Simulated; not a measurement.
Method: r²SCAN, scalar-relativistic; collinear spin; PAW, 500 eV, 12×12×8 k-mesh, Gaussian smearing of 0.05 eV; PAW files: the program's generated set soft_2.

The calculation on XB2, where X is one element, gave:

```
Space group                                           : P6/mmm (No. 191)
Conventional cell                                     : a = 3.292 Å, b = 3.292 Å, c = 3.977 Å, α = 90.00°, β = 90.00°, γ = 120.00°
Volume                                                : 12.44 Å³/atom
Band gap                                              : zero (metallic)
Density of states at the Fermi level                  : 0.44 states/(eV·atom)
Magnetic state                                        : ferromagnetic
Site spin moments                                     : X 7.11 μB
Spin moment of the cell                               : 7.44 μB
Bader charges                                         : X 1.45; B -0.72 e
f electrons (orthogonalised atomic orbitals)          : X 7.05
Formation energy from the elements (0 K, uncorrected) : -0.52 eV/atom
Bulk modulus (Birch–Murnaghan)                        : 152 GPa
```

Sites: X on 1a, B on 2d.

Question: Which element is X?
A. Gd
B. Tb
C. Sm
D. Eu

Answer: A. X is Gd, so the compound is GdB2.

The compound is reported in the structure type of the start.

Without a U the 4f levels of Gd lie too near the Fermi level, so their share of the states there, and what hangs on it, is overstated. No spin–orbit coupling, a notable omission for heavy elements. The run wasn't fully tested for a lower electronic state. Site moments are of spin, integrated over atomic spheres.

Cost: 6 of the runs behind this (inputs of 3 atoms) took 31 to 41 s of wall time each (median 32 s), on 2 threads of Intel Xeon Platinum 8175M (Skylake/Cascade Lake). Launch command: `dft run input.yaml --threads 2 --pin off --max-ram 3072MiB --backend cpu --events-out ev --progress --plain --runs-dir out`. The hosts were shared, so the times are rough. The program was a development build.
